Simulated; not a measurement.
## Transmission past a defect: Nb wire along [110], 3 atoms a period, K placed on top of one Nb

Wanted: the relaxed defect and the transmission past it, beside the channels of the perfect wire.

Main program and level: unnamed code; DFT PBE, plane waves, PAW; relaxation of a wire's period, in the first sound run; inputs show where later runs differ.

## Step 1: The starting structure

The cell holds 3 atoms: 3 Nb. Cell: a = 10.110 Å, b = 6.800 Å, c = 4.681 Å, α = 90.0°, β = 90.0°, γ = 90.0°. Vacuum lies along a and b. The structure's axis is c.

## Step 2: Relaxing the period

Band widths follow the bond lengths, so the wire is relaxed first. The atoms and the third cell vector are free; the box across stays fixed as vacuum. A Fermi-Dirac smearing is set since the result may be a metal. The pressure printed is a third of the stress's trace over the whole box, vacuum included; only the stress along the axis is relaxed.

input.yaml

```yaml
crystal:
  lattice:
    - [10.11, 0.0, 0.0]
    - [0.0, 6.8, 0.0]
    - [0.0, 0.0, 4.6810468915]
  atoms:
    - { symbol: Nb, position: [0.5, 0.5, 0.0] }
    - { symbol: Nb, position: [0.336300692, 0.5, 0.5] }
    - { symbol: Nb, position: [0.663699308, 0.5, 0.5] }
kpoints:
  mp_grid: { grid: [1, 1, 18] }
scf:
  occupations: { method: fermi_dirac, width: 0.05 }
hamiltonian:
  xc: pbe
relax:
  cell: { fix: [a, b, alpha, beta, gamma] }
  max_steps: 60
```

Command:

```sh
dft run input.yaml --threads 4 --pin off --max-ram 16384MiB --backend cpu --events-out ev --progress --plain --runs-dir out
```

Numbers of over 12 decimals in the logs are rounded to 6 here.

The program printed:

```text
Engine: dft, aarch64-unknown-linux-gnu
Pseudopotentials: kind: paw
Pseudopotential: Nb, paw, valence charge 13, recommended cutoff 420 eV (normal), Nb.paw
Functional definition: PBE
  parameter kappa = 0.804
  parameter beta = 0.066725
  exchange = pbe_x(kappa = kappa, mu = beta*pi^2/3)
  correlation = pbe_c(beta = beta)
Crystal: 3 atoms, lattice volume = 321.813 Å³
Basis set: ecut = 420 eV, 6301 PW (Γ), exchange–correlation on 144×96×64 points (8 copies of the dense FFT grid, shifted against one another)
Bands: 24, of which v1, the nominal top of the filled ones, is band 20 counted from 1 (19 counted from 0)
Symmetry: 8 space group operations
Space group: Pmmm (ITA 47), of the structure as read, at distance tolerance 6.9e-5 Å
k-points: 10 of 18
Non-local potential: Nb, projectors of the file, l = 0: 3, l = 1: 2, l = 2: 2, l = 3: 1
PAW form: soft (Blöchl's): semilocal exchange-correlation on the pseudo side does not see the compensation charge
PAW one-centre angular grid: Nb, 590 points (default); XC on 64 Gauss nodes
Initial density: superposition of atomic densities (neutral atoms: chi_scale 0, normalization atom), corrected by the library's trained network
Initial wavefunctions: pseudopotential atomic-orbital guess
Functional: x = pbe(κ = 0.804, μ = 0.219515), c = pbe(β = 0.066725)
SCF iter   1: F=—  HF=-13644.655698 eV  |F-HF|=—  |Δ(HF+E_count)|=         —  Δρ=5.06e-3  dr2=9.59e-2  ethr=1.77e-3  ⟨swp⟩=5.7  Hψ=953  notcnv=0
preconditioner: auto → LDOS  [metal: Δε(μ)=0.023 eV  Ē_g=1.465 eV  σ=0.050 eV  W_gap=0.11  n_scr=40 (ndim 8)  ℏωp=8.0 eV  f_vac=0.530  D(μ)=10.96/eV (n_scr^D=84)  β→1.0]
SCF iter   2: F=—  HF=-13644.657263 eV  |F-HF|=—  |Δ(HF+E_count)|=   1.57e-3  Δρ=3.51e-3  dr2=3.37e-2  ethr=2.46e-4  ⟨swp⟩=3.0  Hψ=554  notcnv=0
SCF iter   3: F=—  HF=-13644.650271 eV  |F-HF|=—  |Δ(HF+E_count)|=   6.99e-3  Δρ=9.20e-4  dr2=5.26e-3  ethr=8.63e-5  ⟨swp⟩=2.0  Hψ=460  notcnv=0
SCF iter   4: F=—  HF=-13644.650273 eV  |F-HF|=—  |Δ(HF+E_count)|=   2.34e-6  Δρ=3.31e-4  dr2=7.63e-4  ethr=1.35e-5  ⟨swp⟩=2.0  Hψ=296  notcnv=0
SCF iter   5: F=—  HF=-13644.650278 eV  |F-HF|=—  |Δ(HF+E_count)|=   4.80e-6  Δρ=1.53e-4  dr2=1.73e-4  ethr=1.96e-6  ⟨swp⟩=2.0  Hψ=316  notcnv=0
SCF iter   6: F=—  HF=-13644.650278 eV  |F-HF|=—  |Δ(HF+E_count)|=   2.55e-7  Δρ=4.16e-5  dr2=6.63e-6  ethr=4.43e-7  ⟨swp⟩=2.0  Hψ=306  notcnv=0
SCF iter   7: F=—  HF=-13644.650401 eV  |F-HF|=—  |Δ(HF+E_count)|=   1.22e-4  Δρ=1.85e-5  dr2=2.83e-6  ethr=1.70e-8  ⟨swp⟩=3.0  Hψ=483  notcnv=0
SCF iter   8: F=—  HF=-13644.650401 eV  |F-HF|=—  |Δ(HF+E_count)|=   4.18e-7  Δρ=6.89e-6  dr2=2.02e-7  ethr=7.25e-9  ⟨swp⟩=2.0  Hψ=302  notcnv=0
SCF iter   9: F=-13644.650401 eV  HF=-13644.650401 eV  |F-HF|=1.70e-9  |Δ(HF+E_count)|=   5.82e-8  Δρ=1.43e-6  dr2=9.89e-9  ethr=2.56e-10  ⟨swp⟩=4.3  Hψ=769  notcnv=0
SCF 1 converged in 9 iterations: F = -13644.650401 eV  dr2 = 9.89e-9
  greatest PAW one-centre occupation: 0.998 electrons in one spin orbital (limit 2), on the Nb atom at site 0 (counted from 0), in its partial waves of l = 0
relax step   1: F+E_penalty+E_count = -13644.65040124 eV  Δ(F+E_penalty+E_count) = +0.000e0 eV  max|allowed force component| = 4.045e0 eV/Å  Δτ_max = 0.0000 Å  P = -5.006 GPa  Ω = 321.813 Å³  fix = [a, b, alpha, beta, gamma]  reactions: a -6.843, b -0.461 GPa  (9 SCF iters, dr2 threshold 1.00e-7 eV, accepted)
Crystal: 3 atoms, lattice volume = 316.671 Å³
Basis set: ecut = 420 eV, 6217 PW (Γ), exchange–correlation on 144×96×64 points (8 copies of the dense FFT grid, shifted against one another)
Initial density: handed on by an earlier stage of this run
Initial wavefunctions: those handed on with the density
iter 1 solved again at ethr=2.35e-3 eV; its pass at ethr=3.10e-3 eV (dr2=9.15e-1 eV) is discarded
SCF iter   1: F=—  HF=-13646.505073 eV  |F-HF|=—  |Δ(HF+E_count)|=         —  Δρ=1.16e-2  dr2=9.62e-1  ethr=2.35e-3  ⟨swp⟩=1.0  Hψ=1412  notcnv=0
preconditioner: auto → LDOS  [metal: Δε(μ)=0.047 eV  Ē_g=1.936 eV  σ=0.050 eV  W_gap=0.23  n_scr=40 (ndim 8)  ℏωp=8.1 eV  f_vac=0.543  D(μ)=7.71/eV (n_scr^D=56)  β→1.0]
SCF iter   2: F=—  HF=-13646.405011 eV  |F-HF|=—  |Δ(HF+E_count)|=   1.00e-1  Δρ=5.65e-3  dr2=1.11e-1  ethr=2.35e-3  ⟨swp⟩=2.3  Hψ=363  notcnv=0
SCF iter   3: F=—  HF=-13646.401370 eV  |F-HF|=—  |Δ(HF+E_count)|=   3.64e-3  Δρ=1.95e-3  dr2=2.75e-2  ethr=2.85e-4  ⟨swp⟩=2.4  Hψ=506  notcnv=0
SCF iter   4: F=—  HF=-13646.399000 eV  |F-HF|=—  |Δ(HF+E_count)|=   2.37e-3  Δρ=6.72e-4  dr2=2.78e-3  ethr=7.06e-5  ⟨swp⟩=2.1  Hψ=331  notcnv=0
SCF iter   5: F=—  HF=-13646.399095 eV  |F-HF|=—  |Δ(HF+E_count)|=   9.43e-5  Δρ=1.29e-4  dr2=1.05e-4  ethr=7.13e-6  ⟨swp⟩=2.5  Hψ=383  notcnv=0
SCF iter   6: F=—  HF=-13646.399247 eV  |F-HF|=—  |Δ(HF+E_count)|=   1.52e-4  Δρ=4.24e-5  dr2=9.09e-6  ethr=2.70e-7  ⟨swp⟩=2.2  Hψ=401  notcnv=0
SCF iter   7: F=—  HF=-13646.399249 eV  |F-HF|=—  |Δ(HF+E_count)|=   2.69e-6  Δρ=1.48e-5  dr2=6.09e-7  ethr=2.33e-8  ⟨swp⟩=2.1  Hψ=392  notcnv=0
SCF iter   8: F=-13646.399250 eV  HF=-13646.399250 eV  |F-HF|=4.10e-8  |Δ(HF+E_count)|=   1.06e-6  Δρ=3.74e-6  dr2=7.58e-8  ethr=7.69e-10  ⟨swp⟩=5.0  Hψ=884  notcnv=0
SCF 2 converged in 8 iterations: F = -13646.399250 eV  dr2 = 7.58e-8
relax step   2: F+E_penalty+E_count = -13646.39925040 eV  Δ(F+E_penalty+E_count) = -1.749e0 eV  max|allowed force component| = 3.655e0 eV/Å  Δτ_max = 0.1945 Å  P = -3.982 GPa  Ω = 316.671 Å³  energy of the carried Pulay correction = +1.339e-4 eV  fix = [a, b, alpha, beta, gamma]  reactions: a -5.542, b -0.426 GPa  (8 SCF iters, dr2 threshold 3.00e-7 eV, accepted)
Crystal: 3 atoms, lattice volume = 313.009 Å³
Basis set: ecut = 420 eV, 6145 PW (Γ), exchange–correlation on 144×96×64 points (8 copies of the dense FFT grid, shifted against one another)
iter 1 solved again at ethr=9.33e-4 eV; its pass at ethr=3.10e-3 eV (dr2=3.64e-1 eV) is discarded
SCF iter   1: F=—  HF=-13647.727076 eV  |F-HF|=—  |Δ(HF+E_count)|=         —  Δρ=1.07e-2  dr2=3.81e-1  ethr=9.33e-4  ⟨swp⟩=1.1  Hψ=1434  notcnv=0
preconditioner: auto → LDOS  [metal: Δε(μ)=0.092 eV  Ē_g=2.357 eV  σ=0.050 eV  W_gap=0.43  n_scr=40 (ndim 8)  ℏωp=8.1 eV  f_vac=0.569  D(μ)=3.68/eV (n_scr^D=12)  β→1.0]
SCF iter   2: F=—  HF=-13647.682321 eV  |F-HF|=—  |Δ(HF+E_count)|=   4.48e-2  Δρ=5.16e-3  dr2=1.41e-1  ethr=9.33e-4  ⟨swp⟩=3.6  Hψ=497  notcnv=0
SCF iter   3: F=—  HF=-13647.663436 eV  |F-HF|=—  |Δ(HF+E_count)|=   1.89e-2  Δρ=1.83e-3  dr2=3.17e-2  ethr=3.63e-4  ⟨swp⟩=3.0  Hψ=481  notcnv=0
SCF iter   4: F=—  HF=-13647.658783 eV  |F-HF|=—  |Δ(HF+E_count)|=   4.65e-3  Δρ=5.49e-4  dr2=1.83e-3  ethr=8.12e-5  ⟨swp⟩=2.7  Hψ=391  notcnv=0
SCF iter   5: F=—  HF=-13647.658579 eV  |F-HF|=—  |Δ(HF+E_count)|=   2.05e-4  Δρ=1.51e-4  dr2=2.07e-4  ethr=4.68e-6  ⟨swp⟩=2.5  Hψ=367  notcnv=0
SCF iter   6: F=—  HF=-13647.658692 eV  |F-HF|=—  |Δ(HF+E_count)|=   1.13e-4  Δρ=3.91e-5  dr2=6.81e-6  ethr=5.31e-7  ⟨swp⟩=2.0  Hψ=316  notcnv=0
SCF iter   7: F=—  HF=-13647.658693 eV  |F-HF|=—  |Δ(HF+E_count)|=   1.54e-6  Δρ=1.06e-5  dr2=5.09e-7  ethr=1.75e-8  ⟨swp⟩=2.0  Hψ=329  notcnv=0
SCF iter   8: F=-13647.658694 eV  HF=-13647.658694 eV  |F-HF|=2.68e-8  |Δ(HF+E_count)|=   4.21e-7  Δρ=4.22e-6  dr2=1.06e-7  ethr=7.69e-10  ⟨swp⟩=5.0  Hψ=903  notcnv=0
SCF 3 converged in 8 iterations: F = -13647.658694 eV  dr2 = 1.06e-7
relax step   3: F+E_penalty+E_count = -13647.65869353 eV  Δ(F+E_penalty+E_count) = -1.259e0 eV  max|allowed force component| = 1.848e0 eV/Å  Δτ_max = 0.1950 Å  P = -1.961 GPa  Ω = 313.009 Å³  energy of the carried Pulay correction = +2.306e-4 eV  fix = [a, b, alpha, beta, gamma]  reactions: a -2.516, b -0.490 GPa  (8 SCF iters, dr2 threshold 3.00e-7 eV, accepted)
[...]
relax step   4: F+E_penalty+E_count = -13647.28989081 eV  Δ(F+E_penalty+E_count) = +3.688e-1 eV  max|allowed force component| = 4.965e0 eV/Å  Δτ_max = 0.1942 Å  P = +1.874 GPa  Ω = 310.672 Å³  energy of the carried Pulay correction = +2.929e-4 eV  fix = [a, b, alpha, beta, gamma]  (8 SCF iters, dr2 threshold 3.00e-7 eV, rejected (line search))
[...]
relax step   5: F+E_penalty+E_count = -13647.85418116 eV  Δ(F+E_penalty+E_count) = -1.955e-1 eV  max|allowed force component| = 6.479e-1 eV/Å  Δτ_max = 0.0409 Å  P = -0.793 GPa  Ω = 305.381 Å³  energy of the carried Pulay correction = +4.356e-4 eV  fix = [a, b, alpha, beta, gamma]  reactions: a -0.952, b -0.528 GPa  (12 SCF iters, accepted)
[...]
relax step   6: F+E_penalty+E_count = -13647.87398871 eV  Δ(F+E_penalty+E_count) = -1.981e-2 eV  max|allowed force component| = 1.125e-1 eV/Å  Δτ_max = 0.0256 Å  P = -0.237 GPa  Ω = 303.768 Å³  energy of the carried Pulay correction = +4.796e-4 eV  fix = [a, b, alpha, beta, gamma]  reactions: a +0.026, b -0.551 GPa  (7 SCF iters, dr2 threshold 3.00e-7 eV, accepted)
[...]
relax step   7: F+E_penalty+E_count = -13647.87542144 eV  Δ(F+E_penalty+E_count) = -1.433e-3 eV  max|allowed force component| = 1.672e-4 eV/Å  Δτ_max = 0.0056 Å  P = -0.239 GPa  Ω = 302.715 Å³  energy of the carried Pulay correction = +5.085e-4 eV  fix = [a, b, alpha, beta, gamma]  reactions: a -0.119, b -0.547 GPa  (5 SCF iters, dr2 threshold 3.00e-7 eV, accepted)
[...]
relax step   8: F+E_penalty+E_count = -13647.87547365 eV  Δ(F+E_penalty+E_count) = -5.220e-5 eV  max|allowed force component| = 1.470e-4 eV/Å  Δτ_max = 0.0005 Å  P = -0.222 GPa  Ω = 302.445 Å³  energy of the carried Pulay correction = +5.159e-4 eV  fix = [a, b, alpha, beta, gamma]  reactions: a -0.118, b -0.547 GPa  (6 SCF iters, dr2 threshold 6.70e-9 eV, accepted)
Basis set: ecut = 420 eV, 5941 PW (Γ), exchange–correlation on 144×96×60 points (8 copies of the dense FFT grid, shifted against one another)
Initial wavefunctions: pseudopotential atomic-orbital guess (no wavefunctions were taken with the density)
iter 1 solved again at ethr=2.21e-7 eV; its pass at ethr=3.10e-3 eV (dr2=8.62e-5 eV) is discarded
SCF iter   1: F=—  HF=-13647.874849 eV  |F-HF|=—  |Δ(HF+E_count)|=         —  Δρ=5.36e-5  dr2=1.14e-6  ethr=2.21e-7  ⟨swp⟩=3.9  Hψ=1782  notcnv=0
preconditioner: auto → LDOS  [metal: Δε(μ)=0.132 eV  Ē_g=2.547 eV  σ=0.050 eV  W_gap=0.43  n_scr=40 (ndim 8)  ℏωp=8.3 eV  f_vac=0.577  D(μ)=3.30/eV (n_scr^D=10)  β→1.0]
SCF iter   2: F=—  HF=-13647.874884 eV  |F-HF|=—  |Δ(HF+E_count)|=   3.48e-5  Δρ=7.31e-6  dr2=1.11e-7  ethr=2.92e-9  ⟨swp⟩=2.0  Hψ=436  notcnv=0
SCF iter   3: F=—  HF=-13647.874884 eV  |F-HF|=—  |Δ(HF+E_count)|=   2.38e-8  Δρ=2.84e-6  dr2=5.32e-8  ethr=2.84e-10  ⟨swp⟩=2.2  Hψ=430  notcnv=0
SCF iter   4: F=—  HF=-13647.874884 eV  |F-HF|=—  |Δ(HF+E_count)|=   8.63e-9  Δρ=7.13e-7  dr2=1.75e-9  ethr=1.36e-10  ⟨swp⟩=2.0  Hψ=317  notcnv=0
SCF iter   5: F=—  HF=-13647.874884 eV  |F-HF|=—  |Δ(HF+E_count)|=  4.78e-10  Δρ=1.20e-7  dr2=3.62e-11  ethr=4.48e-12  ⟨swp⟩=2.4  Hψ=399  notcnv=0
SCF iter   6: F=-13647.874884 eV  HF=-13647.874884 eV  |F-HF|=3.64e-12  |Δ(HF+E_count)|=  5.46e-12  Δρ=3.83e-8  dr2=5.02e-12  ethr=1.00e-12  ⟨swp⟩=6.3  Hψ=1124  notcnv=0
SCF 9 converged in 6 iterations: F = -13647.874884 eV  dr2 = 5.02e-12
relax step   9: F+E_penalty+E_count = -13647.87488412 eV  Δ(F+E_penalty+E_count) = +5.895e-4 eV  max|allowed force component| = 5.133e-4 eV/Å  Δτ_max = 0.0000 Å  P = -0.221 GPa  Ω = 302.445 Å³  fix = [a, b, alpha, beta, gamma]  reactions: a -0.117, b -0.546 GPa  stress off target by 1.46e-3 GPa on what of the cell is left free  SCF on the basis re-selected at this cell (its energy is not comparable with the rows above)  (6 SCF iters)
basis re-selected at this cell: Δ(F+E_penalty+E_count) = +5.895e-4 eV, ΔP = +0.001 GPa vs the last step (what re-selecting the basis moved, of the pressure what is left beyond the Pulay correction that the steps carried, after the strain that the cell walked since its last selection, with what the two solves' SCF thresholds leave and, on support functions, any second-order correction that the steps lacked; it is no measure of the basis error at this ecutwfc). The dense FFT grid was sized anew with the basis: this SCF ran on 72×48×30 points, the steps before it on 72×48×32, so part of this shift can come from that change (see relax.cell in the input reference). [rest of the remark cut]
SCF converged after 6 iterations
Free energy (F): -13647.874884 eV
Harris-Foulkes:  -13647.874884 eV  (|F-HF|=3.64e-12)
Internal energy: -13647.848143 eV  (E = F + TS)
E sigma→0 (E₀):  -13647.861514 eV
Entropy (-TS):   -0.026741 eV (-8.914 meV/atom)
Fermi energy:    0.265702 eV
--- Per-component energies (eV) ---
  E_band       = -882.948348
  E_kinetic    = 1185.038345
  E_local      = -8953.788944  (includes V_loc(G=0)·N_el)
  E_nonlocal   = 372.649525
  E_hartree    = 3734.969574
  E_xc         = -519.326550
  E_vxc        = -628.922219  (∫ρ·V_xc dr)
  E_paw        = -9224.114047  (= ΣΔE_a)
  E_vpaw       = -327.864161  (= ΣTr[D̂ρ^β])
  E_aug_tail   = 0.000022  (compensation charges beyond the density's cutoff)
  E_ewald      = -243.276069
  E_smearing   = -0.026741  (= −TS)
  E_closure    = 0.000000  (closes the sum)
  Σ components = -13647.874884   (vs F -13647.874884, Δ=0.00e0)
--- Forces (eV/Å), atoms counted from 1 ---
  atom   1  Nb    -0.00000000     0.00000000     0.00000000
  atom   2  Nb    -0.00051326     0.00000000     0.00000000
  atom   3  Nb     0.00051326     0.00000000     0.00000000
  max |Σ_I F_I| component: 0.00e0 eV/Å
--- Stress (GPa, compression-positive) ---
       -0.116591       0.000000       0.000000
        0.000000      -0.546388       0.000000
        0.000000       0.000000      -0.001456
  P = ⅓ Tr σ = -0.2215 GPa (-2.215 kbar)
--- Relaxed structure (8 steps of the walk, 7 accepted, 1 SCFs on fresh bases) ---
  F+E_penalty+E_count = -13647.87488412 eV   max|allowed force component| = 5.133e-4 eV/Å   (the final SCF, on the basis selected at the relaxed cell)
  cell:  # Å, volume = 302.4451 Å³
    - [10.11, 0.0, 0.0]
    - [0.0, 6.8, 0.0]
    - [0.0, 0.0, 4.399329]
  atoms:
    - { symbol: Nb, position: [0.500000, 0.5, 0.0] }
    - { symbol: Nb, position: [0.380800, 0.5, 0.5] }
    - { symbol: Nb, position: [0.619200, 0.5, 0.5] }
```

The job ended after 11 s (4 threads of Arm Neoverse V1, shared host; peak memory 0.57 GiB; 40 s of CPU time).

The steps of the relaxation:

```
step  energy less that of the first step (eV)  largest force component (eV/Å)  pressure (GPa)  volume (Å³)
   1                                   0.0000                          4.0452           -5.01       321.81
   2                                  -1.7488                          3.6552           -3.98       316.67
   3                                  -3.0083                          1.8483           -1.96       313.01
   4                                  -2.6395                          4.9650            1.87       310.67
   5                                  -3.2038                          0.6479           -0.79       305.38
   6                                  -3.2236                          0.1125           -0.24       303.77
   7                                  -3.2250                          0.0002           -0.24       302.72
   8                                  -3.2251                          0.0001           -0.22       302.45
  9*                                  -3.2245                          0.0005           -0.22       302.45
```

Relaxation steps marked * repeat the geometry before them on a plane-wave basis chosen anew for their cell, so energy and pressure can jump there. Relaxation step 4 was tried and not accepted.

The run keeps the 8 symmetry operations that it works with, so distortions that break them were not tested.

| cell as run | before | after | change |
| --- | --- | --- | --- |
| c (Å) | 4.681 | 4.399 | -6.0 % |

The atoms that moved most (Å, along periodic axes as changes of fractional coordinates times the final cell, across vacuum about the mean position):

| atom | dx | dy | dz | length |
| --- | --- | --- | --- | --- |
| Nb2 | 0.450 | 0.000 | 0.000 | 0.450 |
| Nb3 | -0.450 | 0.000 | 0.000 | 0.450 |

The relaxed structure:

```xyz
3
Lattice="10.1100 0.0000 0.0000 0.0000 6.8000 0.0000 0.0000 0.0000 4.3993" Properties=species:S:1:pos:R:3
Nb    5.0550    3.4000    0.0000
Nb    3.8499    3.4000    2.1997
Nb    6.2601    3.4000    2.1997
```

Numbers from this step:

| Item | Value |
| --- | --- |
| energy at zero smearing | -13647.8615 eV |
| cell length along the wire | 4.399 Å |

The cell's length comes to 4.399 Å with spin left out.

(Continued in part 2 of 4.)

[Logs are printed without paths, hosts, clocks, repeated set-up lines and the standing remarks that a program may print on its own settings, such as how far it seeks lower states.]

[Hosts, paths, dates, database ids (printed as entryN), source tags and the programs' standing remarks are cut or masked in the printed files.]
